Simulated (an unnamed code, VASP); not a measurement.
**C: VASP beside the unnamed code**

```xyz
4
Lattice="-1.8042 1.8042 1.8042 1.8042 -1.8042 1.8042 1.8042 1.8042 -1.8042" Properties=species:S:1:pos:R:3 pbc="T T T"
C     1.5965    1.5965    1.5965
C     0.2076    2.0118   -0.2076
C     2.0118   -0.2076    0.2076
C    -0.2076    0.2076    2.0118
```

Alike in both runs: task relaxation of cell and atoms; functional PBE; k mesh 6 × 6 × 6; occupations gaussian, width 0.1 eV; no spin polarisation.

|  | VASP | unnamed code |
| --- | --- | --- |
| version | VASP 6.6.1 | unnamed code |
| potentials or method | VASP PAW PBE potentials, release 64 (C) | scalar-relativistic, plane waves, PAW |
| plane-wave cutoff (eV) | 600 | 420 |
| valence electrons in the cell | 16 | 16 |

```tsv
	VASP	unnamed code	unnamed code less VASP
gap on the k mesh at the Fermi level, each at its own relaxed structure (eV)	none	none	-
relaxed volume (Å³/atom)	8.75	8.76	+0.011
relaxed cell length with the largest relative difference (Å)	3.569	3.571	+0.0014
energy change over the relaxation (meV/atom)	-861	-860	+0.8
```

A gap of «none» marks a metal or a gap that the smearing closes.

Caveats: the k mesh is coarse (spacing up to 0.41 Å⁻¹), so the values aren't converged; the volume moved by over 15 % (VASP).

How long it took:

|  | VASP | unnamed code |
| --- | --- | --- |
| wall time | not given | 21 s |
| run on | 1 core | 1 thread |
| processor | Intel Xeon 6975P-C (Granite Rapids) | Intel Xeon at 2.5 GHz (Skylake/Cascade Lake) |
| launch command | `mpirun -np 1 vasp_std > vasp.out` | `dft run input.yaml --threads 1 --pin off --max-ram 2560MiB --backend cpu --events-out ev --progress --plain --runs-dir out` |

Each run was timed once on a host shared with other jobs, which can slow it. The unnamed code's time covers its whole relaxation, of 11 steps. The unnamed code was a development build. These times show the scale of the cost.
